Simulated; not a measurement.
An ordered 6-atom cell of Al2GaSb3 on the zincblende lattice (Imm2) was put through the program (plane waves). The cell was relaxed beforehand with r2SCAN.

The cell:
```cif
data_structure
_symmetry_space_group_name_H-M 'P 1'
_symmetry_Int_Tables_number 1
_cell_length_a 7.5484
_cell_length_b 7.5484
_cell_length_c 7.5484
_cell_angle_alpha 146.407
_cell_angle_beta 59.983
_cell_angle_gamma 131.857
_cell_volume 175.62
loop_
_atom_site_label
_atom_site_type_symbol
_atom_site_fract_x
_atom_site_fract_y
_atom_site_fract_z
_atom_site_occupancy
Al1 Al 0.66622 0.99975 0.66646 1
Sb1 Sb 0.41529 0.24923 0.16605 1
Al2 Al 0.33329 0.99975 0.33354 1
Sb2 Sb 0.08318 0.24923 0.83395 1
Ga1 Ga 0.00010 0.00010 0.00000 1
Sb3 Sb 0.75193 0.25193 0.50000 1
```

Output, abridged:
```
scf.n_extra_bands = 5 over 32 filled bands (N_el = 64.0): the run solves 37 bands
Functional definition: PBE
Crystal: 6 atoms, lattice volume = 175.624 Å³
Basis set: ecut = 420 eV, 3421 PW (Γ), FFT grids on a1+a2, a2+a3, a3
Bands: 37, of which v1, the nominal top of the filled ones, is band 32 counted from 1 (31 counted from 0)
Symmetry: 4 space group operations
Space group: Imm2 (ITA 44)
k-points: 95 of 512 (time reversal used)
preconditioner: auto → Resta (q_TF=auto, 2.306 Å⁻¹)  ε∞=3.6  [insulator: Δε(μ)=0.828 eV  σ=0.020 eV  ℏωp=16.3 eV]
Free energy (F): -24312.476054 eV
Fermi energy:    6.954874 eV
--- Per-component energies (eV) ---
  E_band       = -688.335744
  E_kinetic    = 781.827622
  E_local      = -8222.315415
  E_nonlocal   = 1535.775862
  E_hartree    = 3764.697960
  E_xc         = -561.915746
  E_vxc        = -402.211555
  E_paw        = -16654.490610
  E_vpaw       = -1910.812350
  E_ewald      = -4956.055601
--- Forces (eV/Å), atoms counted from 1 ---
  atom   1  Al      0.00000      0.00195      0.00524
  atom   2  Sb      0.00000      0.04548      0.02864
  atom   3  Al      0.00000    -0.00195      0.00524
  atom   4  Sb      0.00000    -0.04548      0.02864
  atom   5  Ga      0.00000      0.00000    -0.00681
  atom   6  Sb      0.00000      0.00000    -0.06096
--- Stress (GPa, compression-positive) ---
        1.387563       0.000000       0.000000
        0.000000       1.439038       0.000000
        0.000000       0.000000       1.452862
  P = ⅓ Tr σ = 1.4265 GPa (14.265 kbar)
--- Band table (eV; the first three rows and the last of 95) ---
  k-point 0: bands = […, 3.1520, 4.8490, 4.8713, 6.5284, 6.5359, 6.5382, 7.4368, 8.3951, 8.4664, 9.5345, …]
  k-point 1: bands = […, 3.2783, 4.2819, 4.5569, 5.3312, 6.1604, 6.3768, 8.3218, 9.1422, 9.3798, 9.4310, …]
  k-point 2: bands = […, 3.6080, 3.7334, 3.8729, 4.1495, 5.3425, 5.9770, 8.7998, 9.3344, 9.4384, 9.6548, …]
  k-point 94: bands = […, 4.2515, 4.2628, 4.7065, 4.7620, 6.0405, 6.1275, 7.7335, 7.7910, 8.7810, 9.0918, …]
```

Task: Write the input file that gave this output, leaving the band path aside.

Result:
```yaml
crystal:
  # lattice and atoms as above
kpoints:
  mp_grid: { grid: [8, 8, 8] }
hamiltonian:
  xc: pbe
scf:
  occupations: { method: fermi_dirac, width: 0.02 }
  n_extra_bands: 5
output:
  forces: true
  stress: true
  eigenvalues: true
```
A single point prints forces and stress when the output block asks for them. This is the file that was run, less any keys that only write grids; thresholds and some counts can't be read off the log exactly.

Command: `dft run input.yaml --threads 4 --pin off --max-ram 6451MiB --backend cpu --events-out ev --progress --plain --runs-dir out`.

Task: It ran on 4 threads of Arm Neoverse V1, on a shared host. About how long did it take, and what peak of host memory did it reach?

Result: About 24 s, with a peak of 0.74 GiB.

The cell comes from a prototype generator: it can be a known phase or a hypothetical one. Spin polarisation is off.

No spin-orbit coupling is included; it can move band edges with weight on the heavy atoms by tenths of an eV.
